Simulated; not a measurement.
Method: DFT PBE, scalar-relativistic, plane waves, PAW. All cells share a 420 eV cutoff and Γ-centred k meshes spaced at most about 0.3 Å⁻¹ (about 0.25 or finer for metals, 2π included). Collinear spin in cells that started with moments and kept them past the coarse steps, no spin elsewhere.

All energies are static (0 K, no zero-point motion).

Two relaxed structures of TiTePd₃:

A. (no spin)

```cif
data_structure
_symmetry_space_group_name_H-M 'Pm-3m'
_symmetry_Int_Tables_number 221
_cell_length_a 4.7265
_cell_length_b 4.7265
_cell_length_c 4.7265
_cell_angle_alpha 90.000
_cell_angle_beta 90.000
_cell_angle_gamma 90.000
_cell_volume 105.59
loop_
_atom_site_label
_atom_site_type_symbol
_atom_site_symmetry_multiplicity
_atom_site_Wyckoff_symbol
_atom_site_fract_x
_atom_site_fract_y
_atom_site_fract_z
_atom_site_occupancy
Ti1 Ti 1 a 0.00000 0.00000 0.00000 1
Te1 Te 1 b 0.50000 0.50000 0.50000 1
Pd1 Pd 3 d 0.50000 0.00000 0.00000 1
```

B. (site moments Ti 1.9 μB)

```cif
data_structure
_symmetry_space_group_name_H-M 'Pm-3m'
_symmetry_Int_Tables_number 221
_cell_length_a 4.9142
_cell_length_b 4.9142
_cell_length_c 4.9142
_cell_angle_alpha 90.000
_cell_angle_beta 90.000
_cell_angle_gamma 90.000
_cell_volume 118.67
loop_
_atom_site_label
_atom_site_type_symbol
_atom_site_symmetry_multiplicity
_atom_site_Wyckoff_symbol
_atom_site_fract_x
_atom_site_fract_y
_atom_site_fract_z
_atom_site_occupancy
Ti1 Ti 1 a 0.00000 0.00000 0.00000 1
Te1 Te 1 b 0.50000 0.50000 0.50000 1
Pd1 Pd 3 c 0.00000 0.50000 0.50000 1
```

Question: Which placement of the atoms is lower in energy, and by how much?

Answer: A is lower, by 76 meV/atom. The two share one framework of sites and differ in which element sits where. A has the antiperovskite type, space group Pm-3m (No. 221), 21.1 Å³/atom and no gap on its mesh; B has the antiperovskite type, space group Pm-3m (No. 221), 23.7 Å³/atom and no gap. Counting Pd or Ti atoms around Te (for each partner element, those within 1.25 times its shortest distance or 1.15 times the sum of covalent radii, where it is the nearest in units of that sum or under 1.3; the shortest distance is added where it is long for a bond), A has Te 12 from 3.3 Å and B has Te 6. Their magnetic states differ too. The denser one is the lower, and pressure would at first widen the difference. Even the lower one lies +0.37 eV/atom against the reference forms of the elements (uncorrected), so neither is stable at this level. Both come from invented guesses.

Spin–orbit coupling, which can matter for Te, is left out. Another magnetic order may lie lower. Cells relaxed within their symmetry can be saddle points.

Run times: of two of the runs behind this (PBE cell relaxation; inputs of 5 atoms), the shorter took 38 s of wall time and the longer 2.6 min, on one thread of Arm Neoverse V2. Launch command: `dft run input.yaml --threads 1 --pin off --max-ram 2560MiB --backend cpu --events-out ev --progress --plain --runs-dir out`. The hosts were shared with other jobs. The program was a development build.
